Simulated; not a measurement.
# zigzag BAs nanoribbon (N = 2, H edges): bands by functional and under strain, part 3 of 4

Aim: is the zigzag BAs nanoribbon (N = 2, H edges) a metal or a semiconductor?

DFT PBE, plane waves, PAW; relaxation of a wire's period (the session's first sound run).

So far, band gap (eV): step 3 (the perfect wire, PBE) 1.20; step 4 (levels at the same atoms, level LDA, cutoff 420 eV, LDA PBE) 1.17; step 5 (another level of theory, level PBEsol, cutoff 420 eV, PBEsol PBE) 1.19; step 6 (another level of theory, level r2SCAN, cutoff 500 eV, r2SCAN PBE) 1.48.

## Step 8: Two-component spinors

This step: DFT PBE, plane waves, fully relativistic PAW; bands of a perfect wire with spin-orbit coupling.

Spin-orbit coupling mixes the spins and splits bands that cross or touch without it, so it can open or close channels. Fully relativistic datasets take the place of the scalar ones. Against the first PBE run of this kind, the mesh along the wire has 15 points against 24.

Contents of input.yaml:

```yaml
crystal:
  lattice:
    - [13.57, 0.0, 0.0]
    - [0.0, 7.0, 0.0]
    - [0.0, 0.0, 3.3953863359]
  atoms:
    - { symbol: H, position: [0.257620015, 0.5, 0.0] }
    - { symbol: B, position: [0.345629496, 0.5, 0.0] }
    - { symbol: As, position: [0.628477059, 0.5, 0.0] }
    - { symbol: H, position: [0.739187223, 0.5, 0.0] }
    - { symbol: As, position: [0.415974822, 0.5, 0.5] }
    - { symbol: B, position: [0.561527007, 0.5, 0.5] }
kpoints:
  mp_grid: { grid: [1, 1, 15] }
  band_path: { path: ["Γ", Z], npoints: 50 }
scf:
  occupations: { method: fermi_dirac, width: 0.05 }
hamiltonian:
  xc: pbe
  pseudopotentials: { kind: paw_fr }
magnetization:
  noncollinear: true
  spin_orbit: true
```

On the command line:

```bash
dft run input.yaml --threads 8 --pin off --max-ram 16384MiB --backend cpu --events-out ev --progress --plain --runs-dir out
```

Numbers of over 12 decimals in the logs are rounded to 6 here.

The program printed:

```text
[...]
non-collinear run that drives no moment, with spin-orbit: no starting moment large enough to seed its density (crystal.atoms[].spin), no starting occupations that ask for one, no magnetisation constraint and no magnetic field, so the semilocal B_xc is pinned to zero
Crystal: 6 atoms, lattice volume = 322.528 Å³
Basis set: ecut = 420 eV, 6309 PW (Γ)
Bands: 50, of which v1, the nominal top of the filled ones, is band 38 counted from 1 (37 counted from 0)
Symmetry: 4 space group operations + 4 with time reversal
[...]
k-points: 8 of 15
Projection manifold: j_resolved (fully-relativistic pseudo-atomic orbitals)
[...]
SCF iter   1: F=—  HF=-10056.226844 eV  |F-HF|=—  |Δ(HF+E_count)|=         —  Δρ=3.95e-2  dr2=7.63e0  dr2_m=0.00e0 (ungated)  ethr=3.10e-3  |M|=0.00e0 ∫|m|=0.00e0 μB  |m|>n=0.0e0 m-floor=0.0e0 τ_xc=0.0e0  β_m=1.00  ⟨swp⟩=10.0  Hψ=2234  notcnv=0  defer=11
[...]
spin=Noncollinear: LDOS preconditioning applied to the charge; magnetization (m_x, m_y, m_z) channels mix plain (no charge-response kernel on spin).
SCF iter   2: F=—  HF=-10054.993186 eV  |F-HF|=—  |Δ(HF+E_count)|=    1.23e0  Δρ=2.36e-2  dr2=3.23e0  dr2_m=0.00e0 (ungated)  ethr=3.10e-3  |M|=0.00e0 ∫|m|=0.00e0 μB  |m|>n=0.0e0 m-floor=0.0e0 τ_xc=0.0e0  β_m=0.48  ⟨swp⟩=4.6  Hψ=860  notcnv=0  defer=42
[...]
spin=Noncollinear: Resta preconditioning applied to the charge; magnetization (m_x, m_y, m_z) channels mix plain (no charge-response kernel on spin).
SCF iter   3: F=—  HF=-10054.198699 eV  |F-HF|=—  |Δ(HF+E_count)|=   7.94e-1  Δρ=5.63e-3  dr2=2.58e-1  dr2_m=0.00e0 (ungated)  ethr=3.10e-3  |M|=0.00e0 ∫|m|=0.00e0 μB  |m|>n=0.0e0 m-floor=0.0e0 τ_xc=0.0e0  β_m=0.47  ⟨swp⟩=4.4  Hψ=729  notcnv=0  defer=40
[...]
SCF iter  10: F=-10054.156859 eV  HF=-10054.156859 eV  |F-HF|=2.49e-8  |Δ(HF+E_count)|=   2.73e-7  Δρ=2.62e-6  dr2=1.60e-8  dr2_m=0.00e0 (ungated)  ethr=2.63e-10  |M|=0.00e0 ∫|m|=0.00e0 μB  |m|>n=0.0e0 m-floor=0.0e0 τ_xc=0.0e0  ⟨swp⟩=15.8  Hψ=2067  notcnv=0
SCF 1 converged in 10 iterations: F = -10054.156859 eV  dr2 = 1.60e-8
[...]
SCF converged after 10 iterations
Magnetization: |M| = 0.0000 μB,  M = (+0.0000, +0.0000, +0.0000) μB
Absolute magnetization: 0.0000 μB (∫|m|)
  site 0: m = (+0.0000, +0.0000, +0.0000) μB, |m| = 0.0000 μB  (R = 0.49 Å)
  site 1: m = (+0.0000, +0.0000, +0.0000) μB, |m| = 0.0000 μB  (R = 0.49 Å)
  site 2: m = (+0.0000, +0.0000, +0.0000) μB, |m| = 0.0000 μB  (R = 0.62 Å)
  site 3: m = (+0.0000, +0.0000, +0.0000) μB, |m| = 0.0000 μB  (R = 0.62 Å)
  site 4: m = (+0.0000, +0.0000, +0.0000) μB, |m| = 0.0000 μB  (R = 0.80 Å)
  site 5: m = (+0.0000, +0.0000, +0.0000) μB, |m| = 0.0000 μB  (R = 0.79 Å)
Free energy (F): -10054.156859 eV
[...]
Internal energy: -10054.156857 eV  (E = F + TS)
E sigma→0 (E₀):  -10054.156858 eV
Entropy (-TS):   -0.000002 eV (-0.000 meV/atom)
Fermi energy:    -1.464914 eV
[...]
--- Band table (eV; the first three rows and the last of 8) ---
  k-point 0: bands = [... 34 lower, -3.9548, -3.9548, -3.7479, -3.7479, 0.8664, 0.8664, 0.9106, 0.9106, ... 8 higher]
  k-point 1: bands = [... 34 lower, -4.2375, -4.2198, -3.6974, -3.6959, 0.8834, 0.8845, 1.2232, 1.2429, ... 8 higher]
  k-point 2: bands = [... 34 lower, -4.6747, -4.6277, -3.5427, -3.5410, 0.8041, 0.8045, 1.4242, 1.4318, ... 8 higher]
  k-point 7: bands = [... 34 lower, -2.9785, -2.9781, -2.1010, -2.1002, -0.8368, -0.8358, 0.0356, 0.0359, ... 8 higher]
```

The job ended after 12 s (8 threads of Intel Xeon 6975P-C (Granite Rapids), shared host; peak memory 2.2 GiB; 83 s of CPU time).

Numbers from this step:

```
band gap : 1.197 eV
```

Electronic bands along the path, in eV, zero at the Fermi level:

| point | band 35 | band 36 | band 37 | band 38 | band 39 | band 40 | band 41 | band 42 |
| --- | --- | --- | --- | --- | --- | --- | --- | --- |
| Γ | -2.49 | -2.49 | -2.28 | -2.28 | 2.33 | 2.33 | 2.38 | 2.38 |
| halfway | -3.00 | -2.99 | -1.57 | -1.57 | 1.81 | 1.81 | 2.76 | 2.77 |
| Z | -1.42 | -1.42 | -0.68 | -0.68 | 0.68 | 0.68 | 1.37 | 1.37 |

The gap is 1.20 eV, against 1.20 eV under PBE at the relaxed period, with no moment.

## Step 9: At a strained period, period over the relaxed period 1.03, k-mesh 1×1×18

This step: DFT PBE, plane waves, PAW; relaxation at a fixed period.

The period is set to 1.03 times the relaxed one and the atoms relax within it: strain changes bond lengths and angles, which shifts the bands against each other. Against the first PBE run of this kind, the mesh along the wire has 18 points against 24.

The cell differs from the one that the last finished run ended in (c 3.395 → 3.497 Å).

Contents of input.yaml:

```yaml
crystal:
  lattice:
    - [13.57, 0.0, 0.0]
    - [0.0, 7.0, 0.0]
    - [0.0, 0.0, 3.497247926]
  atoms:
    - { symbol: H, position: [0.257620015, 0.5, 0.0] }
    - { symbol: B, position: [0.345629496, 0.5, 0.0], spin: 0.5 }
    - { symbol: As, position: [0.628477059, 0.5, 0.0], spin: -0.5 }
    - { symbol: H, position: [0.739187223, 0.5, 0.0] }
    - { symbol: As, position: [0.415974822, 0.5, 0.5] }
    - { symbol: B, position: [0.561527007, 0.5, 0.5] }
magnetization:
  spin_polarized: true
kpoints:
  mp_grid: { grid: [1, 1, 18] }
  band_path: { path: ["Γ", Z], npoints: 50 }
scf:
  occupations: { method: fermi_dirac, width: 0.05 }
hamiltonian:
  xc: pbe
relax:
  max_steps: 40
  f_tol: 0.02
output:
  stress: true
```

The program printed:

```text
Warning: output.stress: scf.convergence.dr2_threshold = 1e-7 eV (the SCF's general default) is looser than the 6e-10 eV advised for a printed stress (1e-10 eV for each atom of the cell: 6). What an SCF threshold leaves in a stress goes as its square root, and in the free energy as the threshold itself, and one threshold admits the most on a small cell: [figures from the program's tests cut] Every solve of this run an [...]
[...]
Crystal: 6 atoms, lattice volume = 332.204 Å³
Basis set: ecut = 420 eV, 6457 PW (Γ), exchange–correlation on 192×96×48 points (8 copies of the dense FFT grid, shifted against one another)
Bands: 26, of which v1, the nominal top of the filled ones, is band 19 counted from 1 (18 counted from 0)
Symmetry: 4 space group operations
[...]
k-points: 10 of 18
[...]
Starting moments: Σ|m| = 1 μB on 2 of 6 sites
[...]
SCF iter   1: F=—  HF=-10055.553018 eV  |F-HF|=—  |Δ(HF+E_count)|=         —  Δρ=2.21e-2 (↑2.04e-2 ↓2.21e-2)  dr2=6.76e0  dr2_m=3.21e-1  M=0.038 μB ∫|m|=0.445 μB  β_m=0.30  ethr=3.10e-3  ⟨swp⟩=7.7  Hψ=2706  notcnv=0
[...]
SCF iter  15: F=-10053.826048 eV  HF=-10053.826048 eV  |F-HF|=1.62e-9  |Δ(HF+E_count)|=   6.43e-8  Δρ=1.56e-6 (↑1.56e-6 ↓8.34e-7)  dr2=1.03e-8  dr2_m=3.43e-9  M=-0.000 μB ∫|m|=0.000 μB  ethr=6.70e-11  ⟨swp⟩=2.9  Hψ=1076  notcnv=0
[...]
SCF 1 converged in 15 iterations: F = -10053.826048 eV  dr2 = 1.03e-8
[...]
relax step   1: F+E_penalty+E_count = -10053.82604795 eV  Δ(F+E_penalty+E_count) = +0.000e0 eV  max|allowed force component| = 4.039e-1 eV/Å  Δτ_max = 0.0000 Å  (15 SCF iters, dr2 threshold 1.00e-5 eV, accepted)
[...]
SCF iter   8: F=-10053.836813 eV  HF=-10053.836813 eV  |F-HF|=1.78e-9  |Δ(HF+E_count)|=   1.58e-8  Δρ=7.70e-7 (↑7.70e-7 ↓5.95e-7)  dr2=1.67e-9  dr2_m=1.10e-9  M=0.000 μB ∫|m|=0.000 μB  ethr=6.38e-11  ⟨swp⟩=1.0  Hψ=1353  notcnv=0
[...]
SCF 2 converged in 8 iterations: F = -10053.836813 eV  dr2 = 1.67e-9
relax step   2: F+E_penalty+E_count = -10053.83681348 eV  Δ(F+E_penalty+E_count) = -1.077e-2 eV  max|allowed force component| = 1.109e-1 eV/Å  Δτ_max = 0.0271 Å  (8 SCF iters, dr2 threshold 1.02e-5 eV, accepted)
SCF iter   1: F=—  HF=-10053.837142 eV  |F-HF|=—  |Δ(HF+E_count)|=         —  Δρ=6.12e-5 (↑6.12e-5 ↓5.81e-5)  dr2=6.06e-5  dr2_m=2.11e-6  M=0.000 μB ∫|m|=0.000 μB  β_m=0.30  ethr=8.64e-7  ⟨swp⟩=2.1  Hψ=1105  notcnv=0  defer=49
[...]
SCF iter   6: F=-10053.837131 eV  HF=-10053.837131 eV  |F-HF|=3.04e-10  |Δ(HF+E_count)|=   1.89e-9  Δρ=2.94e-7 (↑2.94e-7 ↓2.86e-7)  dr2=1.17e-9  dr2_m=7.37e-11  M=0.000 μB ∫|m|=0.000 μB  ethr=2.71e-11  ⟨swp⟩=1.0  Hψ=1227  notcnv=0
[...]
SCF 3 converged in 6 iterations: F = -10053.837131 eV  dr2 = 1.17e-9
relax step   3: F+E_penalty+E_count = -10053.83713084 eV  Δ(F+E_penalty+E_count) = -3.174e-4 eV  max|allowed force component| = 2.503e-2 eV/Å  Δτ_max = 0.0021 Å  (6 SCF iters, dr2 threshold 7.69e-7 eV, accepted)
[...]
relax step   4: F+E_penalty+E_count = -10053.83713730 eV  Δ(F+E_penalty+E_count) = -6.458e-6 eV  max|allowed force component| = 2.468e-2 eV/Å  Δτ_max = 0.0015 Å  (6 SCF iters, accepted)
SCF iter   1: F=—  HF=-10053.837153 eV  |F-HF|=—  |Δ(HF+E_count)|=         —  Δρ=2.34e-5 (↑2.23e-5 ↓2.34e-5)  dr2=6.55e-6  dr2_m=1.51e-8  M=-0.000 μB ∫|m|=0.000 μB  β_m=0.30  ethr=7.48e-8  ⟨swp⟩=2.1  Hψ=991  notcnv=0  defer=46
[...]
SCF iter   5: F=-10053.837152 eV  HF=-10053.837152 eV  |F-HF|=1.06e-10  |Δ(HF+E_count)|=   1.22e-9  Δρ=3.20e-7 (↑3.20e-7 ↓3.02e-7)  dr2=1.02e-9  dr2_m=2.94e-11  M=-0.000 μB ∫|m|=0.000 μB  ethr=1.58e-11  ⟨swp⟩=1.1  Hψ=1407  notcnv=0
[...]
SCF 5 converged in 5 iterations: F = -10053.837152 eV  dr2 = 1.02e-9
relax step   5: F+E_penalty+E_count = -10053.83715155 eV  Δ(F+E_penalty+E_count) = -1.425e-5 eV  max|allowed force component| = 2.831e-4 eV/Å  Δτ_max = 0.0007 Å  (5 SCF iters, accepted)
[...]
the band table was solved once a step of the walk had ended and its energy, with any forces and stress, was formed, with the checks that follow a solve (3351 applications of the Hamiltonian). They found nothing against the state; the energy, forces and stress were not computed again (output.eigenvalues in the input reference)
[...]
SCF converged after 5 iterations
Magnetization: -0.0000 μB (19.0000 up, 19.0000 down)
Absolute magnetization: 0.0000 μB (∫|ρ↑−ρ↓|, with the PAW one-centre terms)
[...]
Per-site moments (μB) at R_I (Å): [(-1.271055960367404e-7, 0.492893), (-4.2544088077485544e-8, 0.492893), (-1.0122001785398004e-8, 0.620414), (1.635321971435471e-7, 0.620414), (2.720322811709803e-7, 0.816262), (-1.278243734323772e-7, 0.807046)]
Free energy (F): -10053.837152 eV
[...]
Internal energy: -10053.837149 eV  (E = F + TS)
E sigma→0 (E₀):  -10053.837150 eV
Entropy (-TS):   -0.000003 eV (-0.000 meV/atom)
Fermi energy:    -1.608158 eV
[...]
--- Forces (eV/Å), atoms counted from 1 ---
  atom   1  H      0.00004706     0.00000000    -0.00000000
  atom   2  B     -0.00026651    -0.00000000     0.00000000
  atom   3  As    -0.00028265    -0.00000000     0.00000000
  atom   4  H      0.00005325     0.00000000    -0.00000000
  atom   5  As     0.00016925     0.00000000    -0.00000000
  atom   6  B      0.00028233     0.00000000    -0.00000000
  max |Σ_I F_I| component: 2.73e-6 eV/Å
--- Stress (GPa, compression-positive) ---
       -0.004749      -0.000000       0.000000
       -0.000000       0.283994       0.000000
        0.000000       0.000000      -2.139196
  P = ⅓ Tr σ = -0.6200 GPa (-6.200 kbar)
--- Band table (eV; the first three rows and the last of 20) ---
  k-point 0 ↑: bands = [... 15 lower, -5.1673, -4.5795, -4.3059, -3.7216, 0.1627, 0.8370, 0.9137, 1.4808, ... 3 higher]
  k-point 1 ↑: bands = [... 15 lower, -5.1335, -4.6021, -4.4684, -3.6877, 0.4036, 0.8155, 1.0774, 1.5262, ... 3 higher]
  k-point 2 ↑: bands = [... 15 lower, -5.0324, -4.9536, -4.6033, -3.5864, 0.7413, 1.0305, 1.3157, 1.6942, ... 3 higher]
  k-point 9 ↓: bands = [... 15 lower, -6.0451, -6.0018, -3.0372, -2.2734, -0.9447, -0.2299, 1.3275, 1.7785, ... 3 higher]
--- Relaxed structure (5 steps of the walk, 5 accepted, 0 SCFs on fresh bases) ---
  F+E_penalty+E_count = -10053.83715155 eV   max|allowed force component| = 2.831e-4 eV/Å
  atoms:
    - { symbol: H, position: [0.259519, 0.5, -4.0894402830114595e-19] }
    - { symbol: B, position: [0.347573, 0.5, -4.185298711629251e-19] }
    - { symbol: As, position: [0.626442, 0.5, 4.384166954045686e-19] }
    - { symbol: H, position: [0.737277, 0.5, 4.1149149169334585e-19] }
    - { symbol: As, position: [0.415833, 0.5, 0.5] }
    - { symbol: B, position: [0.561773, 0.5, 0.5] }
```

Run time: 11 s. Hardware: 8 threads; peak memory 0.95 GiB; 73 s of CPU time.

The steps of the relaxation:

| step | energy less that of the first step (eV) | largest force component (eV/Å) |
| --- | --- | --- |
| 1 | 0.0000 | 0.4039 |
| 2 | -0.0108 | 0.1109 |
| 3 | -0.0111 | 0.0250 |
| 4 | -0.0111 | 0.0247 |
| 5 | -0.0111 | 0.0003 |

Forces are held to the 4 operations that the run works with; a distortion that breaks them can't arise in this run.

The atoms that moved most (Å):

| atom | dx | dy | dz | length |
| --- | --- | --- | --- | --- |
| As3 | -0.028 | 0.000 | 0.000 | 0.028 |
| B2 | 0.026 | 0.000 | 0.000 | 0.026 |
| H4 | -0.026 | 0.000 | 0.000 | 0.026 |
| H1 | 0.026 | 0.000 | 0.000 | 0.026 |

Final coordinates:

```xyz
6
Lattice="13.5700 0.0000 0.0000 0.0000 7.0000 0.0000 0.0000 0.0000 3.4972" Properties=species:S:1:pos:R:3
H     3.5217    3.5000    0.0000
B     4.7166    3.5000    0.0000
As    8.5008    3.5000    0.0000
H    10.0048    3.5000    0.0000
As    5.6429    3.5000    1.7486
B     7.6233    3.5000    1.7486
```

This step gave:

| Property | Result |
| --- | --- |
| band gap | 1.174 eV |

Electronic bands along the path, in eV, zero at the Fermi level:

| point | up 18 | up 19 | up 20 | up 21 | down 18 | down 19 | down 20 | down 21 |
| --- | --- | --- | --- | --- | --- | --- | --- | --- |
| Γ | -2.70 | -2.11 | 1.77 | 2.45 | -2.70 | -2.11 | 1.77 | 2.45 |
| halfway | -2.89 | -1.45 | 1.77 | 2.86 | -2.89 | -1.45 | 1.77 | 2.86 |
| Z | -1.43 | -0.67 | 0.66 | 1.38 | -1.43 | -0.67 | 0.66 | 1.38 |

The gap is 1.17 eV, against 1.20 eV under PBE at the relaxed period, with no moment.

## Step 10: At a strained period, period over the relaxed period 1.06, k-mesh 1×1×17

The period is set to 1.06 times the relaxed one and the atoms relax within it: strain changes bond lengths and angles, which shifts the bands against each other. Against the first PBE run of this kind, the mesh along the wire has 17 points against 24.

The cell differs from the one that the last finished run ended in (c 3.497 → 3.599 Å).

Edit input.yaml of step 9 so:

```diff
@@ -4,3 +4,3 @@
     - [0.0, 7.0, 0.0]
-    - [0.0, 0.0, 3.497247926]
+    - [0.0, 0.0, 3.5991095161]
   atoms:
@@ -15,3 +15,3 @@
 kpoints:
-  mp_grid: { grid: [1, 1, 18] }
+  mp_grid: { grid: [1, 1, 17] }
   band_path: { path: ["Γ", Z], npoints: 50 }
```

The program printed:

```text
[...]
Crystal: 6 atoms, lattice volume = 341.879 Å³
Basis set: ecut = 420 eV, 6655 PW (Γ), exchange–correlation on 192×96×50 points (8 copies of the dense FFT grid, shifted against one another)
Bands: 26, of which v1, the nominal top of the filled ones, is band 19 counted from 1 (18 counted from 0)
[...]
atoms:
    - { symbol: H, position: [0.261223, 0.5, -7.540262026268143e-19] }
    - { symbol: B, position: [0.349306, 0.5, -7.694345703905044e-19] }
    - { symbol: As, position: [0.624619, 0.5, 8.075659946634613e-19] }
    - { symbol: H, position: [0.735560, 0.5, 7.591019361635859e-19] }
    - { symbol: As, position: [0.415756, 0.5, 0.500000] }
    - { symbol: B, position: [0.561952, 0.5, 0.500000] }
[key lines of the parts left out:]
SCF converged after 5 iterations
Magnetization: -0.0000 μB (19.0000 up, 19.0000 down)
Free energy (F): -10053.651141 eV
Fermi energy:    -1.726622 eV
P = ⅓ Tr σ = -1.2298 GPa (-12.298 kbar)
```

The job ended after 11 s (8 threads; peak memory 0.98 GiB).

Relaxation path:

| step | energy less that of the first step (eV) | largest force component (eV/Å) |
| --- | --- | --- |
| 1 | 0.0000 | 0.7055 |
| 2 | -0.0352 | 0.1274 |
| 3 | -0.0360 | 0.0598 |
| 4 | -0.0361 | 0.0415 |
| 5 | -0.0361 | 0.0018 |

The run keeps the 4 symmetry operations that it works with, so distortions that break them were not tested.

The atoms that moved most (Å):

| atom | dx | dy | dz | length |
| --- | --- | --- | --- | --- |
| As3 | -0.052 | 0.000 | 0.000 | 0.052 |
| B2 | 0.050 | 0.000 | 0.000 | 0.050 |
| H4 | -0.049 | 0.000 | 0.000 | 0.049 |
| H1 | 0.049 | 0.000 | 0.000 | 0.049 |
| B6 | 0.006 | 0.000 | 0.000 | 0.006 |

The relaxed structure:

```xyz
6
Lattice="13.5700 0.0000 0.0000 0.0000 7.0000 0.0000 0.0000 0.0000 3.5991" Properties=species:S:1:pos:R:3
H     3.5448    3.5000    0.0000
B     4.7401    3.5000    0.0000
As    8.4761    3.5000    0.0000
H     9.9816    3.5000    0.0000
As    5.6418    3.5000    1.7996
B     7.6257    3.5000    1.7996
```

Numbers from this step:

```
band gap : 1.145 eV
```

Electronic bands along the path, in eV, zero at the Fermi level:

| point | up 18 | up 19 | up 20 | up 21 | down 18 | down 19 | down 20 | down 21 |
| --- | --- | --- | --- | --- | --- | --- | --- | --- |
| Γ | -2.85 | -1.96 | 1.25 | 2.04 | -2.85 | -1.96 | 1.25 | 2.04 |
| halfway | -2.79 | -1.34 | 1.69 | 2.92 | -2.79 | -1.34 | 1.69 | 2.92 |
| Z | -1.45 | -0.65 | 0.64 | 1.38 | -1.45 | -0.65 | 0.64 | 1.38 |

The gap is 1.15 eV, against 1.20 eV under PBE at the relaxed period, with no moment.

[end of part 3 of 4]

[Logs are printed without paths, hosts, clocks, repeated set-up lines and the standing remarks that a program may print on its own settings, such as how far it seeks lower states.]

[Hosts, paths, dates, database ids (printed as entryN), source tags and the programs' standing remarks are cut or masked in the printed files.]
